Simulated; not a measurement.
This input for CsCl-type TlI was spoiled on purpose:

```yaml
crystal:
  lattice:
    - [4.2449565913, 0.0, 0.0]
    - [0.0, 4.2449565913, 0.0]
    - [0.0, 0.0, 4.2449565913]
  atoms:
    - { symbol: Tl, position: [0.0, 0.0, 0.0] }
    - { symbol: I, position: [0.5, 0.5, 0.5] }
basis:
  ecutwfc: 500
  ecutrho_ratio: 4
kpoints:
  mp_grid: { grid: [6, 6, 6] }
hamiltonian:
  xc: r2scan
  hubbard: { sites: [{ species: Tl, l: p, u_eff: 20.0 }] }
scf:
  occupations: { method: gaussian, width: 0.05 }
  max_iter: 75
output:
  forces: true
  stress: true
```

Launched as:
```sh
dft run input.yaml --threads 2 --pin off --max-ram 2662MiB --backend cpu --events-out ev --progress --plain --runs-dir out
```

What is wrong with it?

An enormous U. Against the sound input: hamiltonian.hubbard: {"sites": [{"species": "Tl", "l": "p", "u_eff": 20.0}]} (the cap on iterations is only a precaution).

What the program printed:

SCF trace (energy estimate counted from the last row):
| iteration | ΔE (eV) | density residual (eV) |
| --- | --- | --- |
| 1 | 0.559 | 1.06e0 |
| 2 | 0.295 | 1.78e-1 |
| 3 | 0.010 | 1.08e-2 |
| 4 | 4.5e-04 | 4.91e-4 |
| 5 | 4.0e-06 | 9.66e-6 |
| 6 | 0.000 | 1.37e-7 |
| 7 | 0.000 | 3.21e-9 |

```
SCF 1 converged in 7 iterations: F = -18983.515227 eV  dr2 = 3.21e-9
SCF converged after 7 iterations
Free energy (F): -18983.515227 eV
E sigma→0 (E₀):  -18983.515227 eV
Fermi energy:    9.254011 eV
--- Forces (eV/Å), atoms counted from 1 ---
  atom   1  Tl     0.00000000     0.00000000     0.00000000
  atom   2  I      0.00000000     0.00000000     0.00000000
--- Stress (GPa, compression-positive) ---
       12.679436       0.000000       0.000000
        0.000000      12.679436       0.000000
        0.000000       0.000000      12.679436
  P = ⅓ Tr σ = 12.6794 GPa (126.794 kbar)
```

The run converged all the same; its pressure of 13 GPa shows the fault against the sound run's. It ran for 3.4 s on 2 threads of Arm Neoverse V1 (shared host), peak memory 0.49 GiB. The run before the change (r²SCAN, 500 eV, 6×6×6 mesh) gave:

```tsv
run	P (GPa)	gap on the mesh (eV)	cell moment (μB)	largest force component (eV/Å)
sound	0.0	2.07	–	0.000
spoiled	12.7	5.67	–	0.000
```

The start was a prototype's sites filled with these elements; the Crystallography Open Database holds the compound in this structure.

Of that run: Kohn–Sham gaps of semilocal functionals lie under measured ones, often by a third or more.
